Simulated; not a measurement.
## Trial structures of InTe₄W: starts and ends

These are results of an electronic-structure code, DFT PBE, scalar-relativistic, plane waves, PAW, not measurements. All cells share a 420 eV cutoff and Γ-centred k meshes spaced at most about 0.3 Å⁻¹ (about 0.25 or finer for metals, 2π included). No spin polarisation in the final relaxations.

Each guess was relaxed in cell and atoms at zero pressure, within the symmetry of its start. These are static total energies at zero pressure. Coordination counts Te atoms around In and W (those within 1.25 times the shortest such distance or 1.15 times the sum of covalent radii; a plus sign parts nearer from farther groups; the shortest distance is added where it is long for a bond).

| guess | made from | start group | V start (Å³/atom) | end group | V end (Å³/atom) | coordination at the end | gap on mesh (eV) | E over the lowest end (meV/atom) |
| --- | --- | --- | --- | --- | --- | --- | --- | --- |
| 1 | random cell | P4/mmm | 32.5 | P4/mmm | 38.1 | In 8 from 3.3 Å, W 8+16 from 4.7 Å | 0 | 1246 |
| 2 | TbAlNi4 type | P-6m2 | 31.2 | P-6m2 | 37.8 | In 15 from 4.7 Å, W 6 | 0 | 237 |
| 3 | TbNdCo4 type | F-43m | 29.7 | F-43m | 28.0 | In 12 from 3.6 Å, W 12 from 3.6 Å | 0 | 1241 |
| 4 | NaHoF4 type | P4/mmm | 25.2 | ? | ? | ? | ? | ? |
| 5 | Hf4AgPd type | P4/mmm | 31.4 | P4/mmm | 29.1 | In 8 from 3.6 Å, W 8 | 0 | 0 |

Guess 4 as it starts:

Space group P4/mmm (No. 123). a = 4.720 Å, b = 4.720 Å, c = 6.793 Å, α = 90.00°, β = 90.00°, γ = 90.00°
| atom | site | symmetry | x | y | z |
| --- | --- | --- | --- | --- | --- |
| In | 1a | 4/mmm | 0.0000 | 0.0000 | 0.0000 |
| Te | 4i | 2mm. | 0.5000 | 0.0000 | 0.7327 |
| W | 1d | 4/mmm | 0.5000 | 0.5000 | 0.5000 |

Task: Fill in the missing row: what does this guess relax into, and where does it rank?

Result: It ends in In and W ordered on fluorite sites, space group P4/mmm (No. 123), with a = 4.764 Å, c = 7.673 Å, 29.0 Å³/atom and no gap. It lies 131 meV/atom over the lowest end, above guess 5 and below guess 2. Counting Te atoms around In and W, this end has In 8, W 8 and the lowest (guess 5) has In 8 from 3.6 Å, W 8.

```
In Te W
1.0
     4.76396    0.00000    0.00000
     0.00000    4.76396    0.00000
     0.00000    0.00000    7.67280
In Te W
1 4 1
Cartesian
  0.0000 0.0000 0.0000
  2.3820 0.0000 5.4551
  0.0000 2.3820 2.2177
  2.3820 0.0000 2.2177
  0.0000 2.3820 5.4551
  2.3820 2.3820 3.8364
```

Energies over the elements count from the elements' standard structures at the same level, with no fitted energy shifts.

Task: Is the lowest end bound against the elements?

Result: No: its formation energy is +0.11 eV/atom. A positive value: parting into the elements would lower its energy.

The k mesh leaves some 4 meV/atom of noise in the energy of each metallic cell. No dispersion correction is applied, so the spacing and binding between layers, chains or molecules are poorly described (P4/mmm at 29.1 Å³/atom), and this can change margins and order among such cells. These runs have no spin–orbit coupling, which can matter for Te and W. A magnetic state wasn't ruled out in cells without spin, among them P4/mmm at 29.1 Å³/atom, P4/mmm at 29.0 Å³/atom, P-6m2, F-43m, P4/mmm at 38.1 Å³/atom. The reference form of Te is held partly by dispersion forces, which this level lacks. Cells relaxed within their symmetry can be saddle points. A lower structure may well exist outside this small set. Some structure types and database cells were kept out of the candidates from the start, so a known form may be missing.

Cost: 5 of the runs behind this (PBE cell relaxation; inputs of 6 atoms) needed 5.8 to 29 min of wall time each (median 8.6 min), on one thread of Intel Xeon at 2.5 GHz (Skylake/Cascade Lake). Launch command: `dft run input.yaml --threads 1 --pin off --max-ram 2560MiB --backend cpu --events-out ev --progress --plain --runs-dir out`. The hosts were shared, so the times are rough. The program was a development build.
